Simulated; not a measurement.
# BaClBr (Janus 2H monolayer) from LDA to hybrids

All numbers come from an electronic-structure code. No magnetic order and no zero-point or thermal motion; the cell was built from a prototype and may be hypothetical.

The cell is BaClBr (Janus 2H monolayer); cell and atoms were relaxed with r2SCAN. The sheet's in-plane cell has a = 4.570 Å, b = 4.570 Å (γ = 120.0°), and its outermost atoms lie 3.53 Å apart along the normal. Ba is surrounded by 3 Cl at 3.11 Å and 3 Br at 3.24 Å; Cl is surrounded by 3 Ba at 3.11 Å; Br is surrounded by 3 Ba at 3.24 Å.

Relaxed lattice by functional, symmetry kept:

| functional | k mesh | a (Å) | thickness (Å) |
| --- | --- | --- | --- |
| PBE | 6×6×1 | 4.587 | 3.52 |
| r2SCAN | 6×6×1 | 4.570 | 3.53 |
| PBEsol | 6×6×1 | 4.501 | 3.48 |
| LDA | 6×6×1 | 4.427 | 3.46 |
| HSE06 | 6×6×1 | 4.575 | 3.50 |

Gaps on the r2SCAN cell, each the least over its mesh and the special points:

| level | k mesh | gap (eV) | kind | edges | least direct gap (eV) | rough cost |
| --- | --- | --- | --- | --- | --- | --- |
| LDA | 6×6×1 | 4.21 | indirect | K–Γ (0.62) → Γ | 4.25 | 11 core-seconds |
| PBE | 6×6×1 | 4.47 | indirect | K–Γ (0.60) → Γ–M (0.80) | 4.51 | 18 core-seconds |
| PBE+SOC | 6×6×1 | 4.39 | indirect | K–Γ (0.62) → Γ–M (0.83) | 4.45 | 60 core-seconds |
| r2SCAN | 6×6×1 | 4.84 | indirect | K–Γ (0.62) → Γ–M (0.83) | 4.88 | 29 core-seconds |
| HSE06 | 6×6×1 | 5.62 | indirect | K–Γ (0.62) → M | 5.66 | 12 core-minutes |
| PBE0 | 6×6×1 | 6.36 | indirect | K–Γ (0.62) → M | 6.41 | 12 core-minutes |
| r2SCAN0 | 6×6×1 | 6.56 | indirect | K–Γ (0.62) → M | 6.61 | 15 core-minutes |

PBE: smearing of 0.02 eV; the others have fixed occupations.
Wave cutoffs: 420 eV, 500 eV (r2SCAN, r2SCAN0).
Points off the special ones are mesh points or PBE's searched band edges, reused at the other levels. Run but not listed, since they were read on a mesh alone, on too coarse a mesh, or into states of the vacuum: LC-ωPBE.
Costs come from shared machines and give only the order; PBE's includes the band path. The runs had 4 threads of Arm Neoverse V2, on a shared host.

The HSE06 gap is indirect, 5.62 eV (K–Γ (0.62 of the way from K) to M), below the direct gap of 5.66 eV at Γ–M (0.80 of the way from Γ). Spin-orbit coupling changes the PBE gap by -0.07 eV, to 4.39 eV.

r2SCAN covers 32 % of the step from PBE to HSE06. Spin-orbit coupling moves the least or the direct gap by up to 0.07 eV, so it is at the margin where a tenth of an eV counts. Direct and least gap lie within 0.04 eV at some levels, so the kind of gap isn't settled.

Only the levels marked +SOC include spin-orbit coupling.

For some runs the program warns that the potential is rough where the density is thin, which bears on empty states near the vacuum.
